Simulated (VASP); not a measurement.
# CoSi2 in VASP: a series of runs

Aim: see how the results for CoSi2 move with the level of theory and the settings. Levels: PBE, LDA. Tasks: relaxation of the atoms.

Program: VASP 6.6.1. These are calculated values, not measurements. Logs are shortened: lines on timing, memory, paths and dates and some standing lists are left out, and cuts for length are marked.

## 1. Starting point

The cell holds a slab with vacuum, 9 atoms: a = 3.840 Å, b = 3.840 Å, c = 20.720 Å, α = 90.00°, β = 90.00°, γ = 120.00°.

The cell was built by a generator and needn't be a form met in nature.

## 2. Relaxation of the atoms, PBE

The input, INCAR:

```
SYSTEM = CoSi2
ALGO = Fast
EDIFF = 1E-6
EDIFFG = -0.02
ENCUT = 520
GGA = PE
IBRION = 2
ISIF = 2
ISMEAR = 1
LASPH = .True.
LCHARG = .False.
LREAL = .False.
LWAVE = .False.
NELM = 150
NSW = 60
PREC = Accurate
SIGMA = 0.1
```

The input, KPOINTS:

```
k-points
0
Gamma
  13 13 1
  0 0 0
```

The input, POSCAR:

```
CoSi2
1.0
    3.8402969286      0.0000000000      0.0000000000
   -1.9201484643      3.3257946983      0.0000000000
    0.0000000000      0.0000000000     20.7200000000
Si Co
6 3
Direct
    0.6666666667      0.3333333333      0.3137065637
    0.3333333333      0.6666666667      0.3882239382
    0.0000000000      0.0000000000      0.4627413127
    0.6666666667      0.3333333333      0.5372586873
    0.3333333333      0.6666666667      0.6117760618
    0.0000000000      0.0000000000      0.6862934363
    0.0000000000      0.0000000000      0.3509652510
    0.3333333333      0.6666666667      0.5000000000
    0.6666666667      0.3333333333      0.6490347490
```

Potentials or basis: VASP PAW PBE potentials, release 64 (Si, Co).

Run with:

```bash
$ cat potpaw_PBE.64/Si/POTCAR potpaw_PBE.64/Co/POTCAR > POTCAR
$ mpirun -np 1 vasp_std > vasp.out
```

OUTCAR:

```text
SYSTEM = CoSi2
   EDIFF = 1E-6
   EDIFFG = -0.02
   ENCUT = 520
   GGA = PE
   IBRION = 2
   ISIF = 2
   ISMEAR = 1
   LASPH = .True.
   LREAL = .False.
   NELM = 150
   NSW = 60
   PREC = Accurate

 ion  position               nearest neighbor table
   1  0.667  0.333  0.314-   7 2.35   7 2.35   7 2.35   2 2.70   2 2.70   2 2.70
   2  0.333  0.667  0.388-   8 2.32   7 2.35   7 2.35   7 2.35   3 2.70   1 2.70   1 2.70   3 2.70
                             3 2.70   1 2.70
   3  0.000  0.000  0.463-   7 2.32   8 2.35   8 2.35   8 2.35   2 2.70   2 2.70   2 2.70   4 2.70
                             4 2.70   4 2.70
   4  0.667  0.333  0.537-   9 2.32   8 2.35   8 2.35   8 2.35   5 2.70   5 2.70   5 2.70   3 2.70
                             3 2.70   3 2.70
   5  0.333  0.667  0.612-   8 2.32   9 2.35   9 2.35   9 2.35   4 2.70   6 2.70   4 2.70   6 2.70
                             6 2.70   4 2.70
   6  0.000  0.000  0.686-   9 2.35   9 2.35   9 2.35   5 2.70   5 2.70   5 2.70
   7  0.000  0.000  0.351-   3 2.32   2 2.35   2 2.35   2 2.35   1 2.35   1 2.35   1 2.35
   8  0.333  0.667  0.500-   2 2.32   5 2.32   3 2.35   4 2.35   4 2.35   3 2.35   3 2.35   4 2.35

   9  0.667  0.333  0.649-   4 2.32   5 2.35   5 2.35   5 2.35   6 2.35   6 2.35   6 2.35

  LATTYP: Found a hexagonal cell.
 ALAT       =     3.8402969286
 C/A-ratio  =     5.3954161319

  Lattice vectors:

 A1 = (   3.8402969286,   0.0000000000,   0.0000000000)
 A2 = (  -1.9201484643,   3.3257946983,   0.0000000000)
 A3 = (   0.0000000000,   0.0000000000,  20.7200000000)

Analysis of symmetry for initial positions (statically):
=====================================================================
 Subroutine PRICEL returns:
 Original cell was already a primitive cell.

 Routine SETGRP: Setting up the symmetry group for a
 hexagonal supercell.

 Subroutine GETGRP returns: Found 12 space group operations
 (whereof  6 operations were pure point group operations)
 out of a pool of 24 trial point group operations.

The static configuration has the point symmetry C_3v.
 The point group associated with its full space group is D_3d.

Analysis of symmetry for dynamics (positions and initial velocities):
=====================================================================
 Subroutine PRICEL returns:
 Original cell was already a primitive cell.

 Routine SETGRP: Setting up the symmetry group for a
 hexagonal supercell.

 Subroutine GETGRP returns: Found 12 space group operations
 (whereof  6 operations were pure point group operations)
 out of a pool of 24 trial point group operations.

The dynamic configuration has the point symmetry C_3v.
 The point group associated with its full space group is D_3d.

 Subroutine INISYM returns: Found 12 space group operations
 (whereof  6 operations are pure point group operations),
 and found     1 'primitive' translations

----------------------------------------------------------------------------------------

                                     Primitive cell

  volume of cell :     264.6367

  direct lattice vectors                    reciprocal lattice vectors
     3.840296929  0.000000000  0.000000000     0.260396531  0.150340008  0.000000000
    -1.920148464  3.325794698  0.000000000     0.000000000  0.300680015  0.000000000
     0.000000000  0.000000000 20.720000000     0.000000000  0.000000000  0.048262548

  length of vectors
     3.840296929  3.840296929 20.720000000     0.300680015  0.300680015  0.048262548

  position of ions in fractional coordinates (direct lattice)
     0.666666667  0.333333333  0.313706564
     0.333333333  0.666666667  0.388223938
     0.000000000  0.000000000  0.462741313
     0.666666667  0.333333333  0.537258687
     0.333333333  0.666666667  0.611776062
     0.000000000  0.000000000  0.686293436
     0.000000000  0.000000000  0.350965251
     0.333333333  0.666666667  0.500000000
     0.666666667  0.333333333  0.649034749

  ion indices of the primitive-cell ions
   primitive index   ion index
                 1           1
                 2           2
                 3           3
                 4           4
                 5           5
                 6           6
                 7           7
                 8           8
                 9           9

----------------------------------------------------------------------------------------

 KPOINTS: k-points

Automatic generation of k-mesh.
 Grid dimensions read from file:
 generate k-points for:   13   13    1

 Generating k-lattice:

  Cartesian coordinates                     Fractional coordinates (reciprocal lattice)
     0.020030502  0.011564616  0.000000000     0.076923077  0.000000000  0.000000000
     0.000000000  0.023129232  0.000000000     0.000000000  0.076923077  0.000000000
     0.000000000  0.000000000  0.048262548     0.000000000  0.000000000  1.000000000

  Length of vectors
     0.023129232  0.023129232  0.048262548

  Shift w.r.t. Gamma in fractional coordinates (k-lattice)
     0.000000000  0.000000000  0.000000000

 Subroutine IBZKPT returns following result:
 ===========================================

 Found     21 irreducible k-points:

 Following reciprocal coordinates:
            Coordinates               Weight
  0.000000  0.000000  0.000000      1.000000
  0.076923  0.000000  0.000000      6.000000
  0.153846  0.000000  0.000000      6.000000
  0.230769  0.000000  0.000000      6.000000
  0.307692  0.000000  0.000000      6.000000
  0.384615  0.000000  0.000000      6.000000
[... 13 lines left out ...]
  0.384615  0.230769  0.000000      6.000000
  0.307692  0.307692  0.000000      6.000000
   k-points           NKPTS =     21   k-points in BZ     NKDIM =     21   number of bands    NBANDS=     30
   number of dos      NEDOS =    301   number of ions     NIONS =      9
   total plane-waves  NPLWV = 144000
   dimension x,y,z NGX =    30 NGY =   30 NGZ =  160
   dimension x,y,z NGXF=    60 NGYF=   60 NGZF=  320
   ions per type =               6   3
   NGX,Y,Z   is equivalent  to a cutoff of  12.99, 12.99, 12.84 a.u.
   NGXF,Y,Z  is equivalent  to a cutoff of  25.97, 25.97, 25.68 a.u.
 SYSTEM =  CoSi2
   PREC   = accura    normal or accurate (medium, high low for compatibility)
   ISTART =      0    job   : 0-new  1-cont  2-samecut
   ICHARG =      2    charge: 1-file 2-atom 10-const
   ISPIN  =      1    spin polarized calculation?
   LNONCOLLINEAR =      F non collinear calculations
   LSORBIT =      F    spin-orbit coupling
   LASPH  =      T    aspherical Exc in radial PAW
   ENCUT  =  520.0 eV  38.22 Ry    6.18 a.u.   7.14  7.14 38.53*2*pi/ulx,y,z
   NELM   =    150;   NELMIN=  2; NELMDL= -5     # of ELM steps
   EDIFF  = 0.1E-05   stopping-criterion for ELM
   LREAL  =      F    real-space projection
   EDIFFG = -.2E-01   stopping-criterion for IOM
   NSW    =     60    number of steps for IOM
   IBRION =      2    ionic relax: 0-MD 1-quasi-New 2-CG
   NFREE  =      1    steps in history (QN), initial steepest desc. (CG)
   ISIF   =      2    stress and relaxation
   ISYM   =      2    0-nonsym 1-usesym 2-fastsym
   POTIM  = 0.5000    time-step for ionic-motion
   TEBEG  =    0.0;   TEEND  =   0.0 temperature during run
   PSTRESS=    0.0 pullay stress
   NELECT =      51.0000    total number of electrons
   NUPDOWN=      -1.0000    fix difference up-down
   EMIN   =  10.00;   EMAX   =-10.00  energy-range for DOS
   EFERMI =   0.00;   METHOD = LEGACY
   ISMEAR =     1;   SIGMA  =   0.10  broadening in eV -4-tet -1-fermi 0-gaus
   EFERMI_NEDOS =   21; number of points for ismear=-14 and -15
   IALGO  =     68    algorithm
   IMIX   =      4    mixing-type and parameters
     AMIX     =   0.40;   BMIX     =  1.00
     AMIX_MAG =   1.60;   BMIX_MAG =  1.00
  volume/ion in A,a.u.               =      29.40       198.43
  Fermi-wavevector in a.u.,A,eV,Ry     =   0.945616  1.786955 12.166193  0.894190
  Thomas-Fermi vector in A             =   2.073535
   LORBIT       =      0    0 simple, 1 ext, 2 COOP (PROOUT), +10 PAW based schemes
   GGA     = PE    functional components
   LHFCALC =     F    Hartree Fock is set to
   AEXX    =    0.0000 exact exchange contribution
   IVDW    =     0    specifies the selected vdW correction
   LEPSILON=     F    determine dielectric tensor
   LRPA    =     F    only Hartree local field effects (RPA)
 conjugate gradient relaxation of ions
 non-spin polarized calculation
 RMM-DIIS sequential band-by-band and
 Methfessel and Paxton  Order N= 1 SIGMA  =   0.10
  energy-cutoff  :      520.00
  volume of cell :      264.64
 maximum number of plane-waves:      7179
 NGX is ok and might be reduce to    30
   NGX = 15   NGY = 15   NGZ = 77

--------------------------------------- Ionic step        1  -------------------------------------------

 number of electron      50.9999989 magnetization

 Free energy of the ion-electron system (eV)
  ---------------------------------------------------
  ext. energy  EPLUGINS =         0.00000000
  ---------------------------------------------------
  free energy    TOTEN  =       -55.33595461 eV

  energy without entropy =      -55.33532284  energy(sigma->0) =      -55.33574402

------------------------ aborting loop because EDIFF is reached ----------------------------------------

  FORCE on cell =-STRESS in cart. coord.  units (eV):
  Direction    XX          YY          ZZ          XY          YZ          ZX
  --------------------------------------------------------------------------------------
  -------------------------------------------------------------------------------------
  Total       -6.3757644     -6.3757644     -2.0256356      0.0000000      0.0000000      0.0000000
  in kB      -38.6004931    -38.6004931    -12.2637108      0.0000000      0.0000000      0.0000000
  external PRESSURE =     -29.8215656 kB  Pullay stress =       0.0000000 kB
[... 110 lines left out ...]
  FREE ENERGIE OF THE ION-ELECTRON SYSTEM (eV)
  ---------------------------------------------------
  free  energy   TOTEN  =       -55.4172764905 eV

  energy  without entropy=      -55.4152319339  energy(sigma->0) =      -55.41659497

[... ionic steps 4 to 9 ...]

--------------------------------------- Ionic step       10  -------------------------------------------

 number of electron      50.9999990 magnetization

------------------------ aborting loop because EDIFF is reached ----------------------------------------

  FORCE on cell =-STRESS in cart. coord.  units (eV):
  Direction    XX          YY          ZZ          XY          YZ          ZX
  --------------------------------------------------------------------------------------
  -------------------------------------------------------------------------------------
  Total       -2.3182283     -2.3182283     -0.1063644      0.0000000      0.0000000      0.0000000
  in kB      -14.0351412    -14.0351412     -0.6439571      0.0000000      0.0000000      0.0000000
  external PRESSURE =      -9.5714132 kB  Pullay stress =       0.0000000 kB
[... 71 lines left out ...]
  energy  without entropy=      -55.4563638756  energy(sigma->0) =      -55.45837009

--------------------------------------- Ionic step       12  -------------------------------------------

 number of electron      50.9999990 magnetization

 Free energy of the ion-electron system (eV)
  ---------------------------------------------------
  ext. energy  EPLUGINS =         0.00000000
  ---------------------------------------------------
  free energy    TOTEN  =       -55.45958319 eV

  energy without entropy =      -55.45673773  energy(sigma->0) =      -55.45863470

 E-fermi :   1.5996     XC(G=0):  -6.0102

 val. band max:        1.5846003524   @ k =   0.3077   0.1538   0.0000
 cond. band min:       1.6074160424   @ k =   0.2308   0.2308   0.0000
 fundamental gap:      0.0228156900
 Fermi energy:         1.5995880683

 k-point     1 :       0.0000    0.0000    0.0000
  band No.  band energies     occupation
      1     -11.1523      2.00000
      2     -10.1769      2.00000
      3      -8.6926      2.00000
      4      -5.9248      2.00000
      5      -3.8009      2.00000
      6      -2.3839      2.00000
[... 718 lines left out ...]
  FREE ENERGIE OF THE ION-ELECTRON SYSTEM (eV)
  ---------------------------------------------------
  free  energy   TOTEN  =       -55.4595831854 eV

  energy  without entropy=      -55.4567377291  energy(sigma->0) =      -55.45863470

 reached required accuracy - stopping structural energy minimisation
```

Wall time 24 min (1 thread of Intel Xeon 6975P-C (Granite Rapids), shared host); peak memory 0.46 GiB.

What came out:

```
Free energy                  : -55.4596 eV
Energy gained by relaxing    : 13.7 meV/atom
Ionic steps                  : 12
Largest force after relaxing : 0.007 eV/Å
Band gap on the k mesh       : none (metal or under the smearing width)
```

Forces in eV/Å, atoms in the order of the input:
```
Si   0.000  0.000 -0.007
Si   0.000  0.000 -0.005
Si   0.000  0.000  0.003
Si   0.000  0.000 -0.003
Si   0.000  0.000  0.005
Si   0.000  0.000  0.007
Co   0.000  0.000  0.001
Co   0.000  0.000  0.000
Co   0.000  0.000 -0.001
```

Step by step:
| step | energy change (eV) | largest force (eV/Å) | pressure (GPa) |
| --- | --- | --- | --- |
| 1 | 0.0000 | 0.7044 | -2.98 |
| 2 | -0.0533 | 0.4762 | -2.86 |
| 3 | -0.0813 | 0.2552 | -2.66 |
| 4 | -0.0901 | 0.1569 | -2.45 |
| 5 | -0.0947 | 0.2391 | -2.19 |
| 6 | -0.1024 | 0.2128 | -2.01 |
| 7 | -0.1187 | 0.0938 | -1.44 |
| 8 | -0.1113 | 0.2173 | -0.22 |
| 9 | -0.1232 | 0.0575 | -1.04 |
| 10 | -0.1234 | 0.0563 | -0.96 |
| 11 | -0.1234 | 0.0497 | -0.86 |
| 12 | -0.1236 | 0.0066 | -0.91 |

Final structure:
```cif
data_structure
_symmetry_space_group_name_H-M 'P 1'
_symmetry_Int_Tables_number 1
_cell_length_a 3.8403
_cell_length_b 3.8403
_cell_length_c 20.7200
_cell_angle_alpha 90.000
_cell_angle_beta 90.000
_cell_angle_gamma 120.000
_cell_volume 264.64
loop_
_atom_site_label
_atom_site_type_symbol
_atom_site_fract_x
_atom_site_fract_y
_atom_site_fract_z
_atom_site_occupancy
Si1 Si 0.66667 0.33333 0.32347 1
Si2 Si 0.33333 0.66667 0.38791 1
Si3 Si 0.00000 0.00000 0.46487 1
Si4 Si 0.66667 0.33333 0.53513 1
Si5 Si 0.33333 0.66667 0.61209 1
Si6 Si 0.00000 0.00000 0.67653 1
Co1 Co 0.00000 0.00000 0.35386 1
Co2 Co 0.33333 0.66667 0.50000 1
Co3 Co 0.66667 0.33333 0.64614 1
```

(Continued in part 2 of 2.)
